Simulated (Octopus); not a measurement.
**AlP: band structure with PBE**

AlP:

```
Al P
1.0
     3.11911    0.00000    0.00000
     0.00000    3.11911    0.00000
     0.00000    0.00000    3.11911
Al P
1 1
Direct
  0.00000 0.00000 0.00000
  0.50000 0.50000 0.50000
```

The cell was built by a generator and needn't be a form met in nature.

```
Program                 : Octopus 16.4
Task                    : band structure
Functional              : PBE
Potentials or basis     : sg15 (PBE)
Grid spacing            : 0.136 Å
k mesh                  : 6 × 6 × 6
Occupations             : marzari-vanderbilt, width 0.05 eV
Spin                    : no spin polarisation
Eigensolver             : rmmdiis
k-point symmetries used : yes
ConvRelDens             : 1e-06
ExtraStates             : 6
DerivativesOrder        : 8
```

```yaml
Pressure: -0.6 GPa
Band_gap_along_the_path: none (metal or under the smearing width)
```

Levels at the corners of the path, in eV from the Fermi level:
```csv
point,band 5,band 6,band 7,band 8,band 9,band 10,band 11,band 12,band 13
Γ,-14.09,-0.71,-0.71,-0.71,1.09,3.01,3.01,11.93,11.93
X,-11.69,-8.69,0.98,0.98,4.17,5.29,5.29,5.99,6.33
M,-9.59,-6.04,-6.04,-3.66,2.43,8.14,8.14,8.32,8.33
Γ,-14.09,-0.71,-0.71,-0.71,1.09,3.01,3.01,11.93,11.93
R,-7.65,-3.72,-3.72,-3.72,-0.88,-0.88,-0.88,1.21,19.44
X,-11.69,-8.69,0.98,0.98,4.17,5.29,5.29,5.99,6.33
M,-9.59,-6.04,-6.04,-3.66,2.43,8.14,8.14,8.32,8.33
R,-7.65,-3.72,-3.72,-3.72,-0.88,-0.88,-0.88,1.21,19.44
```

Wall time 13 min on 1 thread of Arm Neoverse V2, on a shared host, peak memory 0.64 GiB.

Caveat: some levels along the path weren't fully converged.
